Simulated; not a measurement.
input.yaml

```yaml
crystal:
  lattice:
    - [5.6553961609, 0.0, 0.0]
    - [0.0, 5.6553961609, 0.0]
    - [0.0, 0.0, 5.6553961609]
  atoms:
    - { symbol: Hg, position: [0.0, 1.0, 1.0] }
    - { symbol: Hg, position: [0.5, 0.5, 0.5] }
    - { symbol: Hg, position: [0.25, 0.0, 0.5] }
    - { symbol: Hg, position: [0.75, 0.0, 0.5] }
    - { symbol: Hg, position: [0.5, 0.25, 1.0] }
    - { symbol: Hg, position: [0.5, 0.75, 1.0] }
    - { symbol: Hg, position: [1.0, 0.5, 0.25] }
    - { symbol: Hg, position: [1.0, 0.5, 0.75] }
hamiltonian:
  xc: lda
  pseudopotentials:
    kind: paw
    paw:
      Hg: "pseudopotentials/Hg.paw"
basis:
  ecutwfc: 420
  fft_grid_basis: typed
kpoints:
  mp_grid: { grid: [6, 6, 6], shift: [0, 0, 0] }
magnetization:
  spin_polarized: false
scf:
  occupations: { method: fermi_dirac, width: 0.1 }
```

and its output:

```
Warning: the record states the generating functional pbe (its physics header spells it `PBE`), which answers neither for hamiltonian.xc's functional nor for the lda family's — results may be inconsistent (PPs are generated against a specific XC)
Engine: dft, x86_64-unknown-linux-gnu
Pseudopotentials: kind: paw
Pseudopotential: Hg, paw, valence charge 20, recommended cutoff 420 eV (normal) 
Functional definition: SPW92
  exchange = slater_x
  correlation = pw_c
Crystal: 8 atoms, lattice volume = 180.879 Å³
Basis set: ecut = 420 eV, 3575 PW (Γ)
Bands: 90, of which v1, the nominal top of the filled ones, is band 80 counted from 1 (79 counted from 0)
Symmetry: 48 space group operations
Space group: Pm-3n (ITA 223), of the structure as read, at distance tolerance 5.7e-5 Å
k-points: 20 of 216
Non-local potential: Hg, projectors of the file, l = 0: 3, l = 1: 2, l = 2: 2, l = 3: 1
PAW form: soft (Blöchl's): semilocal exchange-correlation on the pseudo side does not see the compensation charge
PAW frozen core: Hg, regenerated for the run's functional, and the local potential with it (the file was generated under x = pbe(κ = 0.804, μ = 0.2195149727645171), c = pbe(β = 0.06672455060314922))
PAW one-centre angular grid: Hg, 590 points (default); XC on 64 Gauss nodes
Initial density: superposition of atomic densities (neutral atoms: chi_scale 0, normalization atom), corrected by the library's trained network
Initial wavefunctions: pseudopotential atomic-orbital guess
Functional: x = slater, c = lda
SCF iter   1: F=—  HF=-108179.096739 eV  |F-HF|=—  |Δ(HF+E_count)|=         —  Δρ=5.46e-3  dr2=3.13e-2  ethr=1.77e-3  ⟨swp⟩=5.5  Hψ=5826  notcnv=0  defer=11
SCF iter   2: F=—  HF=-108179.092596 eV  |F-HF|=—  |Δ(HF+E_count)|=   4.14e-3  Δρ=2.70e-3  dr2=5.86e-3  ethr=1.95e-5  ⟨swp⟩=2.4  Hψ=2996  notcnv=0  defer=11
SCF iter   3: F=—  HF=-108179.090696 eV  |F-HF|=—  |Δ(HF+E_count)|=   1.90e-3  Δρ=5.67e-4  dr2=2.52e-4  ethr=3.66e-6  ⟨swp⟩=2.1  Hψ=2644  notcnv=0  defer=11
SCF iter   4: F=—  HF=-108179.090663 eV  |F-HF|=—  |Δ(HF+E_count)|=   3.33e-5  Δρ=7.70e-5  dr2=2.35e-5  ethr=1.58e-7  ⟨swp⟩=2.9  Hψ=3123  notcnv=0  defer=11
SCF iter   5: F=—  HF=-108179.090664 eV  |F-HF|=—  |Δ(HF+E_count)|=   1.17e-6  Δρ=3.41e-5  dr2=3.33e-6  ethr=1.47e-8  ⟨swp⟩=2.5  Hψ=2587  notcnv=0  defer=11
SCF iter   6: F=—  HF=-108179.090663 eV  |F-HF|=—  |Δ(HF+E_count)|=   1.10e-6  Δρ=7.79e-6  dr2=1.08e-7  ethr=2.08e-9  ⟨swp⟩=2.2  Hψ=3121  notcnv=0  defer=11
SCF iter   7: F=-108179.090663 eV  HF=-108179.090663 eV  |F-HF|=1.63e-9  |Δ(HF+E_count)|=   8.59e-9  Δρ=2.00e-6  dr2=6.26e-9  ethr=6.25e-11  ⟨swp⟩=2.2  Hψ=3493  notcnv=0
SCF 1 converged in 7 iterations: F = -108179.090663 eV  dr2 = 6.26e-9
SCF converged after 7 iterations
Free energy (F): -108179.090663 eV
Harris-Foulkes:  -108179.090663 eV  (|F-HF|=1.63e-9)
Internal energy: -108179.015768 eV  (E = F + TS)
E sigma→0 (E₀):  -108179.053216 eV
Entropy (-TS):   -0.074895 eV (-9.362 meV/atom)
Fermi energy:    15.360018 eV
--- Per-component energies (eV) ---
  E_band       = -3032.442919
  E_kinetic    = 4841.647773
  E_local      = -19548.966440  (includes V_loc(G=0)·N_el)
  E_nonlocal   = 641.032784
  E_hartree    = 8361.293752
  E_xc         = -1755.775416
  E_vxc        = -2101.273944  (∫ρ·V_xc dr)
  E_paw        = -77243.223209  (= ΣΔE_a)
  E_vpaw       = -3587.475527  (= ΣTr[D̂ρ^β])
  E_aug_tail   = 0.006849  (compensation charges beyond the density's cutoff)
  E_ewald      = -23479.640605
  E_core_change = 4.608742  (= ΣΔE_core)
  E_smearing   = -0.074895  (= −TS)
  E_closure    = -0.000000  (closes the sum)
  Σ components = -108179.090663   (vs F -108179.090663, Δ=0.00e0)
```

The run behind this (8 atoms in its input) needed 9.7 s of wall time on 2 threads (processor not recorded). The program was a development build.
